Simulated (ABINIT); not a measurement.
Input of an ABINIT 10.8.3 (patched build) run:

The input run.abi:

```
# Pseudopotentials
pp_dirpath "./"
pseudos "Al.upf, B.upf, P.upf"

# Structure
acell 3.43099 3.430997263 6.67475 Angstrom
rprim
     1.0000000000     0.0000000000     0.0000000000
    -0.5000003989     0.8660251735     0.0000000000
     0.0000000000     0.0000000000     1.0000000000
ntypat 3
znucl 13 5 15
natom 4
typat 1 1 2 3
xred
     0.3333300000     0.6666700000     0.9299400000
     0.6666700000     0.3333300000     0.4734900000
     0.3333300000     0.6666700000     0.6186100000
     0.6666700000     0.3333300000     0.1188900000

# Plane-wave basis
ecut 34.0

# k points
kptopt 1
ngkpt 7 7 3
nshiftk 1
shiftk 0.0 0.0 0.0

# Exchange and correlation
ixc -116133

# Bands and occupations
nband 11
occopt 3
tsmear 0.00183747

# SCF cycle
nstep 100
tolvrs 1.0e-10

# Output
iomode 3
prtwf 0
prtden 0
prteig 0
prtebands 0
```

Potentials or basis: PseudoDojo NC SR PBEsol v0.4.1 standard.

Launch:

```sh
$ abinit run.abi > log 2>&1
```

Problem. What does it give for the band gap on the k mesh?

Solution. None (metal or under the smearing width).

Problem. Estimate the pressure.

Solution. 0.6 GPa.

Forces on the atoms (eV/Å):
```
Al   0.000  0.000  0.004
Al   0.000  0.000  0.028
B    0.000  0.000 -0.072
P    0.000  0.000  0.040
```

Cost: the PBEsol single point behind this (4 atoms in its input) took 71 s of wall time on one thread of Intel Xeon Platinum 8488C (Sapphire Rapids). The host was shared, so the time is rough.
